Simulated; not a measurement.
# In started on a Hf site next to an O vacancy in monoclinic HfO2, 95 atoms, charge +1 (first site at 0.639, 0.521, 0.604 in fractions of the cell)

All numbers come from an electronic-structure code (PAW, plane waves, no spin–orbit coupling) at the single k point (¼, ¼, ¼) without its symmetry partners. The atoms were relaxed with PBEsol in a fixed cell; other functionals are single points on those atoms unless said otherwise. The valence top and gap of the host come from its small cell on a dense mesh, with the band extrema sought between the mesh points, lined up by the mean potential, PBEsol gap 3.97 eV, HSE06 gap 5.67 eV, r²SCAN gap 4.58 eV. The charge correction uses an assumed dielectric constant of 18.

Relaxed structure:

```
Hf In O
1.0
    10.19203    0.00000   -0.02812
     0.00000   10.35305    0.00000
    -1.73065    0.00000   10.39827
Hf In O
31 1 63
Direct
  0.14074 0.02142 0.10408
  0.13479 0.02645 0.60253
  0.13881 0.51980 0.10423
  0.13783 0.51970 0.60430
  0.63900 0.02222 0.10567
  0.63792 0.01965 0.60502
  0.64003 0.52010 0.10456
  0.36222 0.27274 0.14643
  0.36209 0.27174 0.64710
  0.36224 0.77021 0.14537
  0.34053 0.77951 0.64176
  0.86270 0.27101 0.14666
  0.86301 0.26965 0.64684
  0.86459 0.77219 0.14965
  0.85951 0.77028 0.64424
  0.36179 0.48139 0.39842
  0.36383 0.47885 0.89531
  0.36208 0.97800 0.39448
  0.36385 0.97702 0.89480
  0.86320 0.47899 0.39530
  0.85964 0.47635 0.89594
  0.86060 0.97888 0.39702
  0.86503 0.97997 0.89685
  0.13981 0.22926 0.35343
  0.14143 0.22922 0.85563
  0.13800 0.72808 0.35278
  0.13564 0.72618 0.85579
  0.63882 0.22698 0.35470
  0.63955 0.22756 0.85439
  0.63929 0.72857 0.35521
  0.64663 0.73656 0.86793
  0.64401 0.50688 0.59929
  0.03723 0.16836 0.16974
  0.03707 0.17070 0.67202
  0.03661 0.66785 0.17101
  0.03509 0.66806 0.67136
  0.53391 0.16623 0.17185
  0.53514 0.16707 0.67044
  0.53430 0.66330 0.17370
  0.46601 0.41819 0.07763
  0.45465 0.42882 0.58802
  0.46917 0.91074 0.07186
  0.46693 0.90370 0.57498
  0.96370 0.41841 0.07819
  0.96510 0.41847 0.58048
  0.96702 0.91878 0.08039
  0.96322 0.91874 0.58087
  0.46816 0.33774 0.33084
  0.46500 0.32856 0.83180
  0.46742 0.83798 0.32251
  0.46598 0.82349 0.81463
  0.96622 0.33166 0.32830
  0.96703 0.33119 0.83163
  0.96542 0.83161 0.33111
  0.96079 0.82783 0.83060
  0.03363 0.08383 0.42092
  0.03836 0.08002 0.91974
  0.03839 0.57950 0.41968
  0.03243 0.58103 0.92004
  0.53366 0.08302 0.42373
  0.53780 0.07692 0.91922
  0.52739 0.59935 0.43549
  0.53685 0.58403 0.91546
  0.22454 0.37900 0.24014
  0.22439 0.37954 0.74144
  0.22460 0.87858 0.23948
  0.21931 0.88113 0.73867
  0.72416 0.37914 0.23941
  0.72963 0.37276 0.74458
  0.72473 0.88012 0.24122
  0.72004 0.87675 0.74193
  0.28046 0.12738 0.00945
  0.27647 0.12944 0.50994
  0.27493 0.62722 0.00915
  0.27469 0.63396 0.51096
  0.77663 0.12835 0.01095
  0.77565 0.12545 0.51168
  0.77865 0.62991 0.01264
  0.78302 0.62974 0.50681
  0.27810 0.12119 0.25973
  0.27727 0.11985 0.76002
  0.27718 0.62097 0.26048
  0.27769 0.62324 0.75874
  0.77648 0.12163 0.26106
  0.77727 0.11791 0.76018
  0.77638 0.62111 0.25987
  0.75232 0.62509 0.75707
  0.22414 0.37200 0.48952
  0.22517 0.37048 0.99112
  0.21883 0.87514 0.48888
  0.22548 0.86988 0.98836
  0.72932 0.36418 0.48748
  0.72364 0.37043 0.99058
  0.72280 0.87041 0.49121
  0.72795 0.87227 0.99509
```

Chemical potentials μ are those of reference phases of the elements at zero temperature by the same functional (the usual solids, diamond for C, grey Sn, and the molecules H2, N2, O2, F2, Cl2, Br2 and S8).

```
functional  E(defect) − E(host) − Σ nμ + q·E_VBM (eV)  monopole (eV)  alignment (eV)  formation energy at E_F = VBM (eV)  moment (μB)             wall time, shared host
    PBEsol                                       8.11           0.11           -0.27                                7.95  0 (no spin)  12 s on NVIDIA GB300 (relaxation)
```

**Question.** Estimate the formation energy and moment that HSE06 gives on these atoms.

**Answer.** 7.22 eV at E_F = VBM (7.37 eV before the monopole term 0.11 eV and the alignment -0.26 eV), moment 0 (no spin). r²SCAN gives 8.07 eV.

HSE06 one-electron levels near the gap (the ten most localised at most), from the host's valence top, not corrected for the charge's images:

| level (eV) | spin | filling | atoms sharing it | element of the atom with most weight |
| --- | --- | --- | --- | --- |
| -0.27 | both | 2.00 | 39.4 | spread |
| -0.12 | both | 2.00 | 21.7 | O |
| -0.05 | both | 2.00 | 22.7 | O |
| 5.09 | both | 0.00 | 10.8 | Hf |
| 5.90 | both | 0.00 | 36.9 | spread |

r²SCAN one-electron levels near the gap (the ten most localised at most), from the host's valence top, not corrected for the charge's images:

| level (eV) | spin | filling | atoms sharing it | element of the atom with most weight |
| --- | --- | --- | --- | --- |
| -0.29 | both | 2.00 | 38.5 | spread |
| -0.25 | both | 2.00 | 40.8 | spread |
| -0.10 | both | 2.00 | 22.6 | O |
| -0.04 | both | 2.00 | 23.6 | O |
| 4.01 | both | 0.00 | 10.7 | Hf |
| 4.80 | both | 0.00 | 37.1 | spread |
| 4.86 | both | 0.00 | 57.4 | spread |

All elements are taken at their own reference at once; growth conditions shift these energies, within the limits that competing phases set.

One k point and a cell of this size can leave errors of several tenths of an eV in such numbers.
